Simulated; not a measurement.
# The I–V curve of a TiC/AlN/TiC junction

What current flows through TiC/AlN/TiC, and is the curve linear and symmetric? Both electrodes are TiC rock salt(001); the barrier is AlN zinc blende(001) (N and N faces). In the first transport cell, after relaxation, the nearest pair of electrode and barrier is Ti–N at 2.24 Å, at a slant, at the lower face and Ti–N at 2.22 Å, at a slant, at the upper one. All share a net of side 3.111 Å, which strains the lower electrode by +1.6 % and the barrier by +0.0 %, against typed lattice constants near PBE's. The first steps treat the bulk electrodes alone.

Main program and level: unnamed code; PBE DFT, plane waves, PAW files, in the first sound run; inputs show where later runs differ.

Report form: the programs' logs are mostly left out.

## Step 1: The structure

It takes space group I4/mmm (No. 139, tetragonal). Conventional cell: a = 3.111 Å, b = 3.111 Å, c = 4.281 Å, α = 90.00°, β = 90.00°, γ = 90.00°. Nearest to C lie 6 Ti at 2.14 to 2.20 Å. Nearest to Ti lie 6 C at 2.14 to 2.20 Å. Farther neighbours are not listed.

## Step 2: The strained electrode

The electrode is held to the junction's net and relaxed along the normal; its spacing is used for the ideal lead layers.

File input.yaml:

```yaml
crystal:
  lattice:
    - [3.111, 0.0, 0.0]
    - [0.0, 3.111, 0.0]
    - [0.0, 0.0, 4.2812671252]
  atoms:
    - { symbol: C, position: [0.0, 0.0, 0.0] }
    - { symbol: Ti, position: [0.5, 0.5, 0.0] }
    - { symbol: C, position: [0.5, 0.5, 0.5] }
    - { symbol: Ti, position: [0.0, 0.0, 0.5] }
kpoints:
  mp_grid: { grid: [12, 12, 7] }
scf:
  occupations: { method: fermi_dirac, width: 0.1 }
  max_iter: 150
hamiltonian:
  xc: pbe
relax:
  f_tol: 0.01
  max_steps: 40
  cell: { fix: [a, b, angles] }
```

On the command line:

```console
$ dft run input.yaml --threads 4 --pin off --max-ram 16384MiB --backend cpu --events-out ev --progress --plain --runs-dir out
```

It took 4 s on 4 threads of Arm Neoverse V2, shared host; peak memory 0.41 GiB.

Step by step:

```
step  energy less that of the first step (eV)  largest force component (eV/Å)  pressure (GPa)  volume (Å³)
   1                                   0.0000                          0.0000           -4.12        41.44
   2                                  -0.0012                          0.0000           -4.90        41.56
   3                                  -0.0013                          0.0000           -5.36        41.64
  4*                                  -0.0017                          0.0000           -5.35        41.64
```

Relaxation steps marked * repeat the geometry before them on a plane-wave basis chosen anew for their cell, so energy and pressure can jump there.

The run keeps the 32 symmetry operations that it works with, so distortions that break them were not tested.

```
conventional cell, symmetrised  before  after  change
                         a (Å)   3.111  3.111  +0.0 %
                         b (Å)   3.111  3.111  +0.0 %
                         c (Å)   4.281  4.302  +0.5 %
              volume (Å³/atom)   10.36  10.41  +0.5 %
```

The relaxed structure:

```xyz
4
Lattice="3.1110 0.0000 0.0000 0.0000 3.1110 0.0000 0.0000 0.0000 4.3020" Properties=species:S:1:pos:R:3 pbc="T T T"
C     0.0000    0.0000    0.0000
Ti    1.5555    1.5555    0.0000
C     1.5555    1.5555    2.1510
Ti    0.0000    0.0000    2.1510
```

Numbers from this step:

```yaml
free_energy: -5504.5231 eV
fermi_energy: 14.27 eV
pressure: -5.346 GPa
```

The cell grew by 0.5 % in volume.

## Step 3: Relaxing the interfaces

System of this step: TiC/AlN/TiC. The cell holds 25 atoms: 8 C, 8 Ti, 5 N and 4 Al. Its edges and angles: a = 3.111 Å, b = 3.111 Å, c = 41.194 Å, α = 90.0°, β = 90.0°, γ = 90.0°. Vacuum lies along c.

Tunnelling depends exponentially on distance, so the interfaces are relaxed first. A short slab in vacuum serves: only the barrier and the layers next to it are taken over, and later cells can add or drop layers in the barrier's middle. The dipole correction removes the field that unlike faces would set up across the vacuum.

File input.yaml:

```yaml
crystal:
  lattice:
    - [3.111, 0.0, 0.0]
    - [0.0, 3.111, 0.0]
    - [0.0, 0.0, 41.1939946238]
  atoms:
    - { symbol: C, position: [0.5, 0.5, 0.1942030646] }
    - { symbol: Ti, position: [0.0, 0.0, 0.1942030646] }
    - { symbol: C, position: [0.0, 0.0, 0.2461677644] }
    - { symbol: Ti, position: [0.5, 0.5, 0.2461677644] }
    - { symbol: C, position: [0.5, 0.5, 0.2981324641] }
    - { symbol: Ti, position: [0.0, 0.0, 0.2981324641] }
    - { symbol: C, position: [0.0, 0.0, 0.3500971639] }
    - { symbol: Ti, position: [0.5, 0.5, 0.3500971639] }
    - { symbol: "N", position: [0.5, 0.0, 0.3931818299] }
    - { symbol: Al, position: [0.5, 0.5, 0.4198863724] }
    - { symbol: "N", position: [0.0, 0.5, 0.4465909149] }
    - { symbol: Al, position: [0.0, 0.0, 0.4732954575] }
    - { symbol: "N", position: [0.5, 0.0, 0.5] }
    - { symbol: Al, position: [0.5, 0.5, 0.5267045425] }
    - { symbol: "N", position: [0.0, 0.5, 0.5534090851] }
    - { symbol: Al, position: [0.0, 0.0, 0.5801136276] }
    - { symbol: "N", position: [0.5, 0.0, 0.6068181701] }
    - { symbol: C, position: [0.0, 0.0, 0.6499028361] }
    - { symbol: Ti, position: [0.5, 0.5, 0.6499028361] }
    - { symbol: C, position: [0.5, 0.5, 0.7018675359] }
    - { symbol: Ti, position: [0.0, 0.0, 0.7018675359] }
    - { symbol: C, position: [0.0, 0.0, 0.7538322356] }
    - { symbol: Ti, position: [0.5, 0.5, 0.7538322356] }
    - { symbol: C, position: [0.5, 0.5, 0.8057969354] }
    - { symbol: Ti, position: [0.0, 0.0, 0.8057969354] }
kpoints:
  mp_grid: { grid: [8, 8, 1] }
scf:
  occupations: { method: fermi_dirac, width: 0.1 }
  max_iter: 150
hamiltonian:
  xc: pbe
efield:
  axis: 3
  dipole_correction: true
relax:
  f_tol: 0.04
  max_steps: 60
output:
  forces: true
```

Wall time 2.4 min (4 threads); peak memory 1.7 GiB.

This run has no spin polarisation although its electron count is odd.

Step by step:

```
step  energy less that of the first step (eV)  largest force component (eV/Å)
   1                                   0.0000                          2.0082
   2                                  -0.4220                          0.5291
   3                                  -0.4641                          0.3731
   4                                  -0.4712                          0.3735
   5                                  -0.4860                          0.0667
   6                                  -0.4866                          0.0268
```

Forces are held to the 4 operations that the run works with; a distortion that breaks them can't arise in this run.

The atoms that moved most (Å):

```
atom     dx     dy      dz  length
Ti19  0.000  0.000  -0.218   0.218
 Ti2  0.000  0.000   0.215   0.215
Ti25  0.000  0.000  -0.208   0.208
Ti23  0.000  0.000  -0.161   0.161
 Ti4  0.000  0.000   0.157   0.157
 C20  0.000  0.000  -0.142   0.142
  C5  0.000  0.000   0.140   0.140
  C3  0.000  0.000   0.134   0.134
```

This step gave:

```yaml
free_energy: -26091.6660 eV
fermi_energy: 6.381 eV
work_function_upper_face: 4.460 eV
work_function_lower_face: 4.428 eV
dipole_along_the_normal: -0.001727 e·Å
dipole_field: -7.84e-4 V/Å
```

The largest force component on a free atom ends at 0.027 eV/Å. The work functions of the outer faces are 4.43 and 4.46 eV.

## Step 4: Current against voltage

This step: PBE DFT, plane waves, PAW files; current against voltage, self-consistent between two reservoirs.

System of this step: TiC/AlN/TiC. The cell holds 57 atoms: 24 C, 24 Ti, 5 N and 4 Al. Its edges and angles: a = 3.111 Å, b = 3.111 Å, c = 73.379 Å, α = 90.0°, β = 90.0°, γ = 90.0°. Regions: left electrode, 24 atoms (12 C and 12 Ti); barrier, 9 atoms (5 N and 4 Al); right electrode, 24 atoms (12 C and 12 Ti). Vacuum lies along c.

Under bias the potential drop changes the barrier, so density and potential are solved anew at each voltage between two reservoirs. The leads must hold the reservoirs as well as the screening charge.

File input.yaml:

```yaml
crystal:
  lattice:
    - [3.111, 0.0, 0.0]
    - [0.0, 3.111, 0.0]
    - [0.0, 0.0, 73.3788087406]
  atoms:
    - { symbol: C, position: [0.5, 0.5, 0.0953953889] }
    - { symbol: Ti, position: [0.0, 0.0, 0.0953953889] }
    - { symbol: C, position: [0.0, 0.0, 0.1247091177] }
    - { symbol: Ti, position: [0.5, 0.5, 0.1247091177] }
    - { symbol: C, position: [0.5, 0.5, 0.1540228464] }
    - { symbol: Ti, position: [0.0, 0.0, 0.1540228464] }
    - { symbol: C, position: [0.0, 0.0, 0.1833365751] }
    - { symbol: Ti, position: [0.5, 0.5, 0.1833365751] }
    - { symbol: C, position: [0.5, 0.5, 0.2126503038] }
    - { symbol: Ti, position: [0.0, 0.0, 0.2126503038] }
    - { symbol: C, position: [0.0, 0.0, 0.2419640326] }
    - { symbol: Ti, position: [0.5, 0.5, 0.2419640326] }
    - { symbol: C, position: [0.5, 0.5, 0.2712777613] }
    - { symbol: Ti, position: [0.0, 0.0, 0.2712777613] }
    - { symbol: C, position: [0.0, 0.0, 0.30059149] }
    - { symbol: Ti, position: [0.5, 0.5, 0.30059149] }
    - { symbol: C, position: [0.5, 0.5, 0.3299052187] }
    - { symbol: Ti, position: [0.0, 0.0, 0.3299052187] }
    - { symbol: C, position: [0.0, 0.0, 0.3592189475] }
    - { symbol: Ti, position: [0.5, 0.5, 0.3592189475] }
    - { symbol: C, position: [0.5, 0.5, 0.3885326762] }
    - { symbol: Ti, position: [0.0, 0.0, 0.3885326762] }
    - { symbol: C, position: [0.0, 0.0, 0.4171132548] }
    - { symbol: Ti, position: [0.5, 0.5, 0.4176679339] }
    - { symbol: "N", position: [0.5, 0.0, 0.4396310386] }
    - { symbol: Al, position: [0.5, 0.5, 0.4552194631] }
    - { symbol: "N", position: [0.0, 0.5, 0.4699457065] }
    - { symbol: Al, position: [0.0, 0.0, 0.4852844429] }
    - { symbol: "N", position: [0.5, 0.0, 0.4999465874] }
    - { symbol: Al, position: [0.5, 0.5, 0.5153044227] }
    - { symbol: "N", position: [0.0, 0.5, 0.5299568762] }
    - { symbol: Al, position: [0.0, 0.0, 0.5454292758] }
    - { symbol: "N", position: [0.5, 0.0, 0.5596288384] }
    - { symbol: C, position: [0.0, 0.0, 0.5835038543] }
    - { symbol: Ti, position: [0.5, 0.5, 0.5811813349] }
    - { symbol: C, position: [0.5, 0.5, 0.6114673238] }
    - { symbol: Ti, position: [0.0, 0.0, 0.6114673238] }
    - { symbol: C, position: [0.0, 0.0, 0.6407810525] }
    - { symbol: Ti, position: [0.5, 0.5, 0.6407810525] }
    - { symbol: C, position: [0.5, 0.5, 0.6700947813] }
    - { symbol: Ti, position: [0.0, 0.0, 0.6700947813] }
    - { symbol: C, position: [0.0, 0.0, 0.69940851] }
    - { symbol: Ti, position: [0.5, 0.5, 0.69940851] }
    - { symbol: C, position: [0.5, 0.5, 0.7287222387] }
    - { symbol: Ti, position: [0.0, 0.0, 0.7287222387] }
    - { symbol: C, position: [0.0, 0.0, 0.7580359674] }
    - { symbol: Ti, position: [0.5, 0.5, 0.7580359674] }
    - { symbol: C, position: [0.5, 0.5, 0.7873496962] }
    - { symbol: Ti, position: [0.0, 0.0, 0.7873496962] }
    - { symbol: C, position: [0.0, 0.0, 0.8166634249] }
    - { symbol: Ti, position: [0.5, 0.5, 0.8166634249] }
    - { symbol: C, position: [0.5, 0.5, 0.8459771536] }
    - { symbol: Ti, position: [0.0, 0.0, 0.8459771536] }
    - { symbol: C, position: [0.0, 0.0, 0.8752908823] }
    - { symbol: Ti, position: [0.5, 0.5, 0.8752908823] }
    - { symbol: C, position: [0.5, 0.5, 0.9046046111] }
    - { symbol: Ti, position: [0.0, 0.0, 0.9046046111] }
kpoints:
  mp_grid: { grid: [10, 10, 1] }
scf:
  occupations: { method: fermi_dirac, width: 0.1 }
  max_iter: 150
hamiltonian:
  xc: pbe
output:
  current_voltage:
    bias: [0.5, 0.6, 1.8, 2.0]
    kmesh: [16, 16]
    leads: [[10, 12], [45, 47]]
    electrode_ends: [23, 34]
  write_potential: true
  write_density: true
  volumetric_format: npy
  elf: true
```

Elapsed: 2.1 h, on 4 threads; peak memory 12 GiB.

This step gave:

- free energy: -70127.7143 eV
- Fermi energy: 10.47 eV
- conductance at zero bias: 1.51e11 S/m²

Checks by voltage:

```
bias (V)  current density (ampere/m²)  current on every other mesh point (ampere)  drop across the junction (V)  electrons moved  electrons in bound states  misfit, lower lead (eV)  misfit, upper lead (eV)  iterations
       0                            0                                           0                             0                0                          0                  0.03794                  0.04015           9
     0.5                      8.75e10                                     6.10e-9                        0.4947         0.003578                    2.37e-4                  0.03847                  0.03727          10
     0.6                      9.87e10                                     7.11e-9                        0.5937         0.004309                    2.85e-4                  0.03859                  0.03665           9
     1.8                      3.02e11                                     2.90e-8                         1.782           0.0133                    8.93e-4                  0.03976                  0.03024          14
       2                      4.11e11                                     3.51e-8                          1.98          0.01488                      0.001                  0.03992                  0.02935           8
```

Cell area 9.678 Å^2. The current through one cell by bias:

```
bias (V)  current through one cell (nA)
   0.000                              0
   0.500                           8.47
   0.600                           9.55
   1.800                           29.2
   2.000                           39.8
```

Bias 0 V. Table of transmission and channels, zone mean by energy, zero at the mean Fermi level:

```
energy (eV)  transmission  channels, left  channels, right
     -0.259        3.7e-4           0.422            0.422
     -0.233        2.7e-4           0.375            0.406
     -0.207        2.4e-4           0.359            0.359
     -0.181        1.6e-4           0.336            0.336
     -0.155        1.6e-4           0.352            0.352
     -0.129        3.5e-4           0.352            0.352
     -0.103        2.2e-4           0.414            0.414
     -0.078        2.0e-4           0.430            0.430
     -0.052        1.9e-4           0.398            0.398
     -0.026        1.8e-4           0.398            0.391
      0.000        1.8e-4           0.367            0.398
      0.026        1.8e-4           0.383            0.383
      0.052        1.9e-4           0.383            0.383
      0.078        2.6e-4           0.430            0.430
      0.103        2.8e-4           0.430            0.430
      0.129        2.2e-4           0.383            0.383
      0.155        2.7e-4           0.383            0.383
      0.181        3.0e-4           0.383            0.383
      0.207        3.2e-4           0.383            0.383
      0.233        3.5e-4           0.430            0.430
      0.259        4.1e-4           0.445            0.445
```

Bias 2 V. Table of transmission and channels, zone mean by energy, zero at the mean Fermi level:

```
energy (eV)  transmission  channels, left  channels, right
      -1.27        4.2e-4            2.52            0.422
      -1.19        3.0e-4            2.49            0.359
      -1.14        3.1e-4            2.32            0.352
      -1.11        9.2e-4            2.13            0.352
      -1.06        3.0e-4            2.21            0.430
      -0.98        2.2e-4            2.08            0.367
      -0.93        2.1e-4            2.14            0.383
      -0.85        1.6e-4            2.02            0.383
      -0.78        1.8e-4            1.77            0.383
      -0.72        2.2e-4            1.77            0.445
      -0.65        2.0e-4            1.75            0.555
      -0.59        2.2e-4            1.68            0.555
      -0.52        1.8e-4            1.66            0.539
      -0.44        1.7e-4            1.41            0.617
      -0.39        2.4e-4            1.31            0.648
      -0.31        4.3e-4            1.33            0.688
      -0.23        3.7e-4            1.28            0.797
      -0.18        4.4e-4            1.25            0.824
      -0.10        3.9e-4            1.16            0.840
      -0.03        2.4e-4            1.09            0.871
       0.00        2.0e-4           0.969            0.934
       0.03        1.9e-4           0.984            0.934
       0.10        1.8e-4           0.953             1.03
       0.18        1.7e-4           0.922            0.980
       0.23        2.0e-4           0.844            0.980
       0.31        1.2e-4           0.812             1.03
       0.39        9.8e-5            0.75             1.06
       0.44        1.1e-4           0.672             1.11
       0.52        1.3e-4           0.594             1.21
       0.57        9.8e-4           0.594             1.18
       0.59        1.7e-4             0.5             1.25
       0.65        1.2e-4           0.453             1.21
       0.72        1.4e-4           0.422             1.18
       0.78        1.1e-4           0.375             1.21
       0.85        3.0e-4           0.352             1.35
       0.93       0.00146           0.414             1.37
       0.98        6.2e-4           0.398             1.41
       1.06        4.1e-4           0.383             1.46
       1.14        5.5e-4           0.383             1.54
       1.19        6.3e-4           0.383             1.57
       1.27        8.0e-4           0.445             1.62
```

Hartree potential energy less that at 0 V, planar mean against z:

```
z (Å)  0.5 V (eV)  0.6 V (eV)  1.8 V (eV)  2 V (eV)
  0.0    -0.00255    -0.00339    -0.00423  -0.00241
  2.5       0.111       0.133       0.405     0.452
  5.0       0.218       0.262       0.790     0.879
  7.5       0.246       0.296       0.888     0.987
 10.0       0.247       0.297       0.891     0.990
 12.5       0.248       0.298       0.894     0.993
 15.0       0.248       0.298       0.895     0.994
 17.5       0.248       0.297       0.893     0.993
 20.0       0.248       0.297       0.893     0.992
 22.5       0.248       0.298       0.895     0.994
 25.0       0.248       0.298       0.895     0.995
 27.5       0.249       0.299       0.897     0.997
 30.0       0.250       0.301       0.904      1.01
 32.5       0.237       0.285       0.856     0.951
 35.0       0.108       0.130       0.380     0.419
 37.5     -0.0377     -0.0458      -0.153    -0.175
 40.0      -0.181      -0.218      -0.663    -0.739
 42.5      -0.252      -0.302      -0.909     -1.01
 45.0      -0.251      -0.301      -0.903     -1.00
 47.5      -0.250      -0.300      -0.901     -1.00
 50.0      -0.249      -0.299      -0.897    -0.997
 52.5      -0.246      -0.295      -0.886    -0.985
 55.0      -0.245      -0.294      -0.881    -0.980
 57.5      -0.249      -0.298      -0.894    -0.994
 60.0      -0.250      -0.300      -0.900     -1.00
 62.5      -0.250      -0.301      -0.901     -1.00
 65.0      -0.250      -0.300      -0.899    -0.998
 67.5      -0.244      -0.293      -0.878    -0.974
 70.0      -0.155      -0.186      -0.555    -0.614
 72.5     -0.0424     -0.0513      -0.148    -0.162
```

ELF in the ca plane at fractional y = 0.000, with atoms of Ti and C and N and Al within 0.2 Å of it. It is the smooth field of the valence electrons, not physical close to the nuclei.

Values, 5 rows by 16 columns, each cell a mean:
```
0.08 0.32 0.40 0.06 0.12 0.11 0.46 0.41 0.62 0.41 0.48 0.45 0.61 0.48 0.47 0.38
0.16 0.78 0.71 0.27 0.09 0.52 0.75 0.44 0.57 0.19 0.15 0.27 0.60 0.30 0.15 0.16
0.19 0.72 0.51 0.40 0.07 0.55 0.46 0.49 0.25 0.16 0.17 0.19 0.29 0.20 0.17 0.17
0.14 0.72 0.71 0.19 0.11 0.43 0.79 0.42 0.71 0.24 0.27 0.32 0.72 0.37 0.26 0.20
0.08 0.16 0.24 0.04 0.12 0.05 0.26 0.41 0.45 0.46 0.40 0.50 0.45 0.51 0.40 0.44
```
Columns run along c (16.0 Å, from fractional 0.47 to 0.69 of the cell), rows up along a (3.1 Å). Atoms in or near the plane, at fractional coordinates: Al at (0.49, 0.00), N at (0.50, 0.50), Al at (0.55, 0.00), N at (0.56, 0.50), C at (0.58, 0.00), Ti at (0.61, 0.00), C at (0.64, 0.00), Ti at (0.67, 0.00).

Electrostatic potential energy in the ca plane at fractional y = 0.000, with atoms of Ti and C and N and Al within 0.2 Å of it. With pseudopotentials it is smooth inside the atoms' cores, unlike the true potential.

Ten even steps from '0' (-44 eV) to '9' (14 eV), each cell a mean:
```
48830278532358610389999999976776799999986786
79986799754579976899999999987667899999987667
99999999988899999996348999998887337999999887
99999999999999999983005999999994004999999994
99999999999999999984016999999985006999999996
89998999876789998998779999998777779999998777
58863588633368842699999999986666899999986676
47710078522257500289999999976886799999976887
```
Columns run along c (16.0 Å, from fractional 0.34 to 0.56 of the cell; values clipped at the 3rd and 97th percentile), rows up along a (3.1 Å). Atoms in or near the plane, at fractional coordinates: C at (0.36, 0.00), Ti at (0.39, 0.00), C at (0.42, 0.00), N at (0.44, 0.50), Al at (0.49, 0.00), N at (0.50, 0.50), Al at (0.55, 0.00).

(Part 1 of 2 ends here.)

[Logs are printed without paths, hosts, clocks, repeated set-up lines and the standing remarks that a program may print on its own settings, such as how far it seeks lower states.]

[Hosts, paths, dates, database ids (printed as entryN), source tags and the programs' standing remarks are cut or masked in the printed files.]
